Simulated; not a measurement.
A relaxation computed with an electronic-structure code, from input to last step.

```yaml
crystal:
  lattice:
    - [4.5042329545, 0.0, 0.0]
    - [0.0, 7.9757910176, 0.0]
    - [0.0, 0.0, 8.1507731149]
  atoms:
    - { symbol: Ba, position: [0.1525826783, 0.1525826783, 0.25] }
    - { symbol: Ba, position: [0.8474173217, 0.6525826783, 0.25] }
    - { symbol: Ba, position: [0.1525826783, 0.3474173217, 0.75] }
    - { symbol: Ba, position: [0.8474173217, 0.8474173217, 0.75] }
    - { symbol: Hg, position: [0.75, 0.3333333333, 0.25] }
    - { symbol: Hg, position: [0.25, 0.8333333333, 0.25] }
    - { symbol: Hg, position: [0.75, 0.1666666667, 0.75] }
    - { symbol: Hg, position: [0.25, 0.6666666667, 0.75] }
basis:
  ecutwfc: 420
kpoints:
  mp_grid: { grid: [4, 2, 2] }
hamiltonian:
  xc: pbe
scf:
  occupations: { method: gaussian, width: 0.1 }
  lower_state_search: "off"
output:
  forces: true
  stress: true
  eigenvalues: true
relax:
  adjacent_minimum: "off"
  f_tol: 0.04
  max_steps: 70
  cell: { stress_tol: 0.4 }
```

```bash
dft run input.yaml --threads 1 --pin off --max-ram 2560MiB --backend cpu --events-out ev --progress --plain --runs-dir out
```

Theory: DFT PBE, scalar-relativistic, plane waves, PAW.

Of 23 frames 10 are shown, positions in Å and forces in eV/Å; the SCF threshold varies from step to step. Steps run on the plane waves of an earlier cell, with a Pulay correction in the pressure. The basis is chosen afresh for the last frame, the zero of the energies, and at times for earlier ones too; energy and pressure step there, also at an unchanged geometry. Here that happened at step 15 (-51 meV/atom, 1.9 GPa); the frames before carry an error of that size.

```xyz
8
Lattice="4.5042 0.0000 0.0000 0.0000 7.9758 0.0000 0.0000 0.0000 8.1508" Properties=species:S:1:pos:R:3:forces:R:3 pbc="T T T" step=1 free_energy_over_end_meV_per_atom=2658.35 pressure_GPa=27.77
Ba    0.6873    1.2170    2.0377    6.2518   -2.3284    0.0000
Ba    3.8170    5.2049    2.0377   -6.2518   -2.3284    0.0000
Ba    0.6873    2.7709    6.1131    6.2518    2.3284    0.0000
Ba    3.8170    6.7588    6.1131   -6.2518    2.3284    0.0000
Hg    3.3782    2.6586    2.0377   -7.9101    2.4165    0.0000
Hg    1.1261    6.6465    2.0377    7.9101    2.4165    0.0000
Hg    3.3782    1.3293    6.1131   -7.9101   -2.4165    0.0000
Hg    1.1261    5.3172    6.1131    7.9101   -2.4165    0.0000
8
Lattice="4.8410 0.0000 0.0000 0.0000 8.7533 0.0000 0.0000 0.0000 7.9778" Properties=species:S:1:pos:R:3:forces:R:3 pbc="T T T" step=3 free_energy_over_end_meV_per_atom=942.42 pressure_GPa=8.53
Ba    0.8518    1.3092    1.9944    0.6941   -0.1653    0.0000
Ba    3.9892    5.6859    1.9944   -0.6941   -0.1653    0.0000
Ba    0.8518    3.0675    5.9833    0.6941    0.1653    0.0000
Ba    3.9892    7.4441    5.9833   -0.6941    0.1653    0.0000
Hg    3.4082    2.9303    1.9944   -1.5424    0.0063    0.0000
Hg    1.4328    7.3070    1.9944    1.5424    0.0063    0.0000
Hg    3.4082    1.4463    5.9833   -1.5424   -0.0063    0.0000
Hg    1.4328    5.8230    5.9833    1.5424   -0.0063    0.0000
8
Lattice="5.1013 0.0000 0.0000 0.0000 9.8487 0.0000 0.0000 0.0000 7.0917" Properties=species:S:1:pos:R:3:forces:R:3 pbc="T T T" step=6 free_energy_over_end_meV_per_atom=349.87 pressure_GPa=0.04
Ba    0.7428    1.2483    1.7729   -0.0855   -0.1085    0.0000
Ba    4.3585    6.1727    1.7729    0.0855   -0.1085    0.0000
Ba    0.7428    3.6760    5.3188   -0.0855    0.1085    0.0000
Ba    4.3585    8.6004    5.3188    0.0855    0.1085    0.0000
Hg    3.2886    3.2134    1.7729   -0.2500   -0.0354    0.0000
Hg    1.8127    8.1377    1.7729    0.2500   -0.0354    0.0000
Hg    3.2886    1.7110    5.3188   -0.2500    0.0354    0.0000
Hg    1.8127    6.6354    5.3188    0.2500    0.0354    0.0000
8
Lattice="4.9769 0.0000 0.0000 0.0000 10.1804 0.0000 0.0000 0.0000 6.2968" Properties=species:S:1:pos:R:3:forces:R:3 pbc="T T T" step=8 free_energy_over_end_meV_per_atom=254.87 pressure_GPa=-0.82
Ba    0.5747    1.2340    1.5742   -0.0395   -0.0085    0.0000
Ba    4.4021    6.3242    1.5742    0.0395   -0.0085    0.0000
Ba    0.5747    3.8562    4.7226   -0.0395    0.0085    0.0000
Ba    4.4021    8.9464    4.7226    0.0395    0.0085    0.0000
Hg    3.0130    3.3982    1.5742   -0.1267    0.1054    0.0000
Hg    1.9639    8.4884    1.5742    0.1267    0.1054    0.0000
Hg    3.0130    1.6920    4.7226   -0.1267   -0.1054    0.0000
Hg    1.9639    6.7822    4.7226    0.1267   -0.1054    0.0000
8
Lattice="4.5763 0.0000 0.0000 0.0000 10.2475 0.0000 0.0000 0.0000 5.9544" Properties=species:S:1:pos:R:3:forces:R:3 pbc="T T T" step=11 free_energy_over_end_meV_per_atom=147.97 pressure_GPa=0.46
Ba    0.0496    1.2955    1.4886   -0.0559   -0.0232    0.0000
Ba    4.5268    6.4193    1.4886    0.0559   -0.0232    0.0000
Ba    0.0496    3.8283    4.4658   -0.0559    0.0232    0.0000
Ba    4.5268    8.9521    4.4658    0.0559    0.0232    0.0000
Hg    2.2993    3.8490    1.4886   -0.0137   -0.0034    0.0000
Hg    2.2771    8.9728    1.4886    0.0137   -0.0034    0.0000
Hg    2.2993    1.2747    4.4658   -0.0137    0.0034    0.0000
Hg    2.2771    6.3985    4.4658    0.0137    0.0034    0.0000
8
Lattice="4.4792 0.0000 0.0000 0.0000 10.2729 0.0000 0.0000 0.0000 6.1505" Properties=species:S:1:pos:R:3:forces:R:3 pbc="T T T" step=13 free_energy_over_end_meV_per_atom=144.42 pressure_GPa=0.29
Ba   -0.0006    1.2821    1.5376   -0.0006    0.0036    0.0000
Ba    4.4797    6.4185    1.5376    0.0006    0.0036    0.0000
Ba   -0.0006    3.8544    4.6129   -0.0006   -0.0036    0.0000
Ba    4.4797    8.9908    4.6129    0.0006   -0.0036    0.0000
Hg    2.2266    3.8506    1.5376    0.0265    0.0011    0.0000
Hg    2.2526    8.9871    1.5376   -0.0265    0.0011    0.0000
Hg    2.2266    1.2858    4.6129    0.0265   -0.0011    0.0000
Hg    2.2526    6.4222    4.6129   -0.0265   -0.0011    0.0000
8
Lattice="4.4100 0.0000 0.0000 0.0000 10.6246 0.0000 0.0000 0.0000 6.0215" Properties=species:S:1:pos:R:3:forces:R:3 pbc="T T T" step=16 free_energy_over_end_meV_per_atom=63.34 pressure_GPa=1.65
Ba    0.0004    1.3275    1.5054   -0.0005    0.0002    0.0000
Ba    4.4097    6.6398    1.5054    0.0005    0.0002    0.0000
Ba    0.0004    3.9848    4.5161   -0.0005   -0.0002    0.0000
Ba    4.4097    9.2971    4.5161    0.0005   -0.0002    0.0000
Hg    2.2050    3.9830    1.5054    0.0002    0.0016    0.0000
Hg    2.2051    9.2953    1.5054   -0.0002    0.0016    0.0000
Hg    2.2050    1.3293    4.5161    0.0002   -0.0016    0.0000
Hg    2.2051    6.6416    4.5161   -0.0002   -0.0016    0.0000
8
Lattice="4.2348 0.0000 0.0000 0.0000 11.4082 0.0000 0.0000 0.0000 6.0168" Properties=species:S:1:pos:R:3:forces:R:3 pbc="T T T" step=18 free_energy_over_end_meV_per_atom=10.55 pressure_GPa=0.50
Ba   -0.0001    1.4278    1.5042    0.0009   -0.0051    0.0000
Ba    4.2350    7.1319    1.5042   -0.0009   -0.0051    0.0000
Ba   -0.0001    4.2763    4.5126    0.0009    0.0051    0.0000
Ba    4.2350    9.9804    4.5126   -0.0009    0.0051    0.0000
Hg    2.1192    4.2787    1.5042   -0.0022    0.0020    0.0000
Hg    2.1157    9.9828    1.5042    0.0022    0.0020    0.0000
Hg    2.1192    1.4254    4.5126   -0.0022   -0.0020    0.0000
Hg    2.1157    7.1295    4.5126    0.0022   -0.0020    0.0000
8
Lattice="4.1318 0.0000 0.0000 0.0000 11.9491 0.0000 0.0000 0.0000 5.9838" Properties=species:S:1:pos:R:3:forces:R:3 pbc="T T T" step=21 free_energy_over_end_meV_per_atom=0.32 pressure_GPa=0.01
Ba   -0.0001    1.4934    1.4960    0.0003    0.0005    0.0000
Ba    4.1319    7.4680    1.4960   -0.0003    0.0005    0.0000
Ba   -0.0001    4.4811    4.4879    0.0003   -0.0005    0.0000
Ba    4.1319   10.4557    4.4879   -0.0003   -0.0005    0.0000
Hg    2.0662    4.4808    1.4960   -0.0004    0.0000    0.0000
Hg    2.0656   10.4553    1.4960    0.0004    0.0000    0.0000
Hg    2.0662    1.4938    4.4879   -0.0004    0.0000    0.0000
Hg    2.0656    7.4683    4.4879    0.0004    0.0000    0.0000
8
Lattice="4.0766 0.0000 0.0000 0.0000 12.1137 0.0000 0.0000 0.0000 5.9750" Properties=species:S:1:pos:R:3:forces:R:3 pbc="T T T" step=23 free_energy_over_end_meV_per_atom=0.00 pressure_GPa=0.00
Ba    0.0010    1.5024    1.4938   -0.0034    0.0342    0.0000
Ba    4.0756    7.5593    1.4938    0.0034    0.0342    0.0000
Ba    0.0010    4.5544    4.4813   -0.0034   -0.0342    0.0000
Ba    4.0756   10.6113    4.4813    0.0034   -0.0342    0.0000
Hg    2.0350    4.5437    1.4938    0.0053   -0.0134    0.0000
Hg    2.0416   10.6005    1.4938   -0.0053   -0.0134    0.0000
Hg    2.0350    1.5132    4.4813    0.0053    0.0134    0.0000
Hg    2.0416    7.5701    4.4813   -0.0053    0.0134    0.0000
```

The start is a random arrangement. At the end the space group is Cmmm (tolerance 0.05 Å).

It took 8.3 min on 1 thread of Arm Neoverse V1, with other jobs on the host, peak memory 0.61 GiB.

The k mesh is coarse. Spin–orbit coupling is left out, which can shift energies with elements as heavy as these.